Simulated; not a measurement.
## LaHg₃N₂: competing structures

Computed with DFT PBE, scalar-relativistic, plane waves, PAW. Settings: cutoff 420 eV, Γ-centred meshes spaced at most about 0.3 Å⁻¹, and about 0.25 Å⁻¹ or finer for metals (2π included), Gaussian smearing. No spin polarisation.

Energies over the elements count from the elements' standard structures at the same level (N₂ as a molecule), with no fitted energy shifts. The references include crystalline Hg.

These are static total energies at zero pressure. Larger cells and other orderings weren't all tried, so the list isn't exhaustive. These runs have no spin–orbit coupling, which can matter for Hg. In P-4m2, P6/mmm, R-3m an odd number of electrons in the primitive cell allows no gap without spin; a larger cell or a magnetic state could open one. A magnetic state wasn't ruled out in cells without spin, among them P-4m2, P6/mmm, R-3m.

Invented guesses were relaxed alike, and ends that match in structure were merged. ΔE counts from the first row. Coordination counts N atoms around Hg and La (those within 1.25 times the shortest such distance or 1.15 times the sum of covalent radii; the shortest distance is added where it is long for a bond; a slash parts the counts of unlike sites). The ends were matched against large subsets of the Crystallography Open Database and the Materials Project, so a missing match doesn't prove that a structure is unreported.

```csv
#,reached from,type and space group,atoms,Å³/atom,coordination,ΔE (meV/atom),gap on mesh (eV),in databases
1,Hf2SiAs3 type (P-4m2),P-4m2 (No. 115),6,24.1,"La 4, Hg 1/4 from 2.4 Å",0,0.00,no match
2,random cell,P6/mmm (No. 191),6,18.9,"La 6 from 3.3 Å, Hg 4 from 2.6 Å",667,0.00,no match
3,Y2AlFe3 type (R-3m),R-3m (No. 166),6,24.0,"La 6, Hg 4 from 3.4 Å",1119,0.00,no match
```

The lowest: Space group P-4m2 (No. 115), tetragonal, a = 4.564 Å, c = 6.935 Å. La has 4 N at 2.42 Å and 4 Hg at 3.23 Å; around Hg on a site of symmetry 2mm lies 1 N at 2.30 Å; Hg on a site of symmetry -4m2 has 4 N at 2.42 Å and 4 La at 3.23 Å; N has 3 Hg at 2.30–2.42 Å and 2 La at 2.42 Å. Its energy over the elements is +0.14 eV/atom. The separate elements lie lower, so it is unstable against them. An observed structure of this formula, if there is one, may be missing.

Space group P-4m2 (No. 115). a = 4.564 Å, b = 4.564 Å, c = 6.935 Å, α = 90.00°, β = 90.00°, γ = 90.00°
```
atom  site  symmetry       x       y       z
  La    1b      -4m2  0.5000  0.5000  0.0000
  Hg    2g      2mm.  0.5000  0.0000  0.5502
  Hg    1a      -4m2  0.0000  0.0000  0.0000
   N    2g      2mm.  0.5000  0.0000  0.8825
```

The second: Space group P6/mmm (No. 191), hexagonal, a = 5.723 Å, c = 3.994 Å. La is surrounded by 6 N at 3.30 Å, 12 Hg at 3.49 Å and 2 La at 3.99 Å; Hg is surrounded by 4 N at 2.59 Å, 4 Hg at 2.86 Å and 4 La at 3.49 Å; N is surrounded by 6 Hg at 2.59 Å, 3 N at 3.30 Å and 3 La at 3.30 Å. Counting N atoms around Hg and La, the first has La 4, Hg 1/4 from 2.4 Å and the second has La 6 from 3.3 Å, Hg 4 from 2.6 Å. Cells relaxed within their symmetry can be saddle points. Some types were kept out of the candidates beforehand, so the set may lack a known form.
